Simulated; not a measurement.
Method: DFT PBE, scalar-relativistic, plane waves, PAW. All cells share a 420 eV cutoff and Γ-centred k meshes spaced at most about 0.3 Å⁻¹ (about 0.25 or finer for metals, 2π included). No spin polarisation.

All energies are static (0 K, no zero-point motion).

Two relaxed structures of Zr2H:

1.

Space group R-3m:H (No. 166). a = 3.227 Å, b = 3.227 Å, c = 15.873 Å, α = 90.00°, β = 90.00°, γ = 120.00°
```tsv
atom	site	symmetry	x	y	z
Zr	6c	3m	0.3333	0.6667	0.9147
H	3a	-3m	0.0000	0.0000	0.0000
```

2.

Space group P4_2/mnm (No. 136). a = 5.380 Å, b = 5.380 Å, c = 3.326 Å, α = 90.00°, β = 90.00°, γ = 90.00°
| atom | site | symmetry | x | y | z |
| --- | --- | --- | --- | --- | --- |
| Zr | 4f | m.2m | 0.7789 | 0.2211 | 0.5000 |
| H | 2a | m.mm | 0.5000 | 0.5000 | 0.5000 |

**Question.** Which is lower in energy, and by how much?

**Answer.** Cell 1 is lower, by 22 meV/atom. Cell 1 has the anti-cadmium chloride type, space group R-3m (No. 166), 15.9 Å³/atom and no gap on its mesh; cell 2 has the anti-rutile type, space group P4_2/mnm (No. 136), 16.0 Å³/atom and no gap. Counting H atoms around Zr (those within 1.25 times the shortest such distance or 1.15 times the sum of covalent radii, 1.27 where that leaves under three; a plus sign parts nearer from farther groups), cell 1 has Zr 3 and cell 2 has Zr 1+2. Both come from invented guesses. The lowest form computed isn't among them: it has the cuprite type, space group Pn-3m (No. 224), 16.7 Å³/atom and lies 56 meV/atom below the best shown.

The k mesh leaves some 4 meV/atom of noise in the energy of each metallic cell. With hydrogen, zero-point motion can shift such differences by 10 meV/atom or more. Cells relaxed within their symmetry can be saddle points. Some candidate types were left out of the draw beforehand, so a known form may be missing.
